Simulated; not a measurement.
All numbers below come from DFT PBE, scalar-relativistic, plane waves, PAW. Settings: cutoff 420 eV, Γ-centred meshes spaced at most about 0.3 Å⁻¹, and about 0.25 Å⁻¹ or finer for metals (2π included), Gaussian smearing. Spin is collinear in cells that carry moments; the others ran without spin or lost their moments.

The zero of energy is the elements' standard structures at the same level; no fitted shifts are applied.

Temperature and zero-point effects are left out. Spin–orbit coupling, which can matter for Ta, is left out. The magnetic state reached may not be the lowest.

Other known phases may be missing.

Task: Which compounds of Sc and Ta are stable? The compositions tried were Sc3Ta, ScTa, ScTa2, ScTa3, ScTa6.

Result: Not one of these. All lie above the elements, the nearest, Sc3Ta, by 0.132 eV/atom.

Some types were kept out of the candidates beforehand, so the set may lack a known form.
